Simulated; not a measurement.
Calculated with an electronic-structure code: LaSi₂Rh₂, single run

Launch command:

```bash
dft run input.yaml --threads 1 --pin off --max-ram 2560MiB --backend cpu --events-out ev --progress --plain --runs-dir out
```

input.yaml:

```yaml
crystal:
  lattice:
    - [0.0, 4.213441, 0.0]
    - [4.213441, 0.0, 0.0]
    - [2.106721, 2.106721, -4.950266]
  atoms:
    - { symbol: La, position: [0.0, 0.0, 0.0] }
    - { symbol: Si, position: [0.375, 0.375, 0.25] }
    - { symbol: Si, position: [0.625, 0.625, 0.75] }
    - { symbol: Rh, position: [0.75, 0.25, 0.5] }
    - { symbol: Rh, position: [0.25, 0.75, 0.5] }
  symmetry: { tolerance: 0.0003 }
kpoints:
  mp_grid: { grid: [5, 5, 5], shift: [0, 0, 0] }
magnetization:
  spin_polarized: false
scf:
  occupations: { method: fermi_dirac }
hamiltonian:
  pseudopotentials: { kind: paw }
  xc: r2scan
basis:
  ecutwfc: "14.7 Ry"
output:
  forces: true
  stress: true
  eigenvalues: true
```

Origin of the cell: a known structure type with other elements, at an estimated volume, so it need not be a known compound.

The smearing width isn't typed, so it takes its default of 0.1 eV.

Output (shortened):

```
Warning: basis.ecutwfc = 200.003689 eV is below the records' recommended 500 eV, and the density's cutoff is lower with it unless basis.ecutrho_ratio is high enough to keep the records' densi […]
Pseudopotentials: kind: paw
Pseudopotential: La, paw, valence charge 11, recommended cutoff 500 eV (meta_gga), La.paw
Pseudopotential: Si, paw, valence charge 4, recommended cutoff 500 eV (meta_gga), Si.paw
Pseudopotential: Rh, paw, valence charge 17, recommended cutoff 500 eV (meta_gga), Rh.paw
Functional definition: r2SCAN
  exchange = r2scan_x(k0 = k0, k1 = k1, a1 = a1)
  correlation = r2scan_c
Crystal: 5 atoms, lattice volume = 87.882 Å³
Basis set: ecut = 200.003689 eV, 567 PW (Γ), exchange–correlation on 80×80×108 points (64 copies of the dense FFT grid, shifted against one another)
Bands: 32, of which v1, the nominal top of the filled ones, is band 27 counted from 1 (26 counted from 0)
[… 12 lines left out …]
Initial density: superposition of atomic densities (neutral atoms: chi_scale 0, normalization atom), corrected by the library's trained network
Functional: x = r2scan, c = r2scan; τ floored in thin density (d = 2e-4 eV/Å³)
SCF iter   1: F=—  HF=-20358.527562 eV  Δρ=1.17e-1  dr2=8.02e0  dr2_τ=1.51e0
SCF iter   2: F=—  HF=-20356.890870 eV  Δρ=4.26e-2  dr2=8.71e-1  dr2_τ=1.20e-1
SCF iter   3: F=—  HF=-20356.784360 eV  Δρ=2.26e-2  dr2=2.28e-1  dr2_τ=3.61e-2
SCF iter   4: F=—  HF=-20356.749710 eV  Δρ=1.23e-3  dr2=1.59e-3  dr2_τ=8.35e-5
SCF iter   5: F=—  HF=-20356.749650 eV  Δρ=3.20e-4  dr2=1.84e-4  dr2_τ=4.32e-6
SCF iter   6: F=—  HF=-20356.749645 eV  Δρ=1.07e-4  dr2=2.15e-5  dr2_τ=3.79e-7
SCF iter   7: F=—  HF=-20356.749646 eV  Δρ=3.20e-5  dr2=1.13e-6  dr2_τ=3.66e-8
SCF iter   8: F=—  HF=-20356.749646 eV  Δρ=8.32e-6  dr2=1.41e-7  dr2_τ=2.60e-9
SCF iter   9: F=-20356.749646 eV  HF=-20356.749646 eV  Δρ=2.58e-6  dr2=8.62e-9  dr2_τ=1.50e-10
SCF 1 converged in 9 iterations: F = -20356.749646 eV  dr2 = 8.62e-9
SCF converged after 9 iterations
Free energy (F): -20356.749646 eV
Harris-Foulkes:  -20356.749646 eV  (|F-HF|=1.07e-9)
Internal energy: -20356.657660 eV  (E = F + TS)
E sigma→0 (E₀):  -20356.703653 eV
Entropy (-TS):   -0.091986 eV (-18.397 meV/atom)
[… 19 lines left out …]
  atom   1  La     0.000000     0.000000     0.000000
  atom   2  Si     0.000000     0.000000    -0.443700
  atom   3  Si    -0.000000    -0.000000     0.443700
  atom   4  Rh    -0.000000    -0.000000     0.000000
  atom   5  Rh     0.000000     0.000000    -0.000000
  max |Σ_I F_I| component: 3.47e-18 eV/Å
--- Stress (GPa, compression-positive) ---
        2.530379       0.000000      -0.000000
        0.000000       2.530379      -0.000000
       -0.000000      -0.000000       3.954279
  P = ⅓ Tr σ = 3.0050 GPa (30.050 kbar)
```

Caveats: no moments, though an odd count or open d shells may carry them; no spin-orbit coupling, though heavy elements are present; settings drawn outside the advised range, so the result may not be the system's; the cutoff lies below the datasets' advice; the k mesh is coarse if the cell is a metal.

It ran for 3.8 s on 1 thread of Arm Neoverse V1, with other jobs on the host, peak memory 0.35 GiB, from the program's own first density.
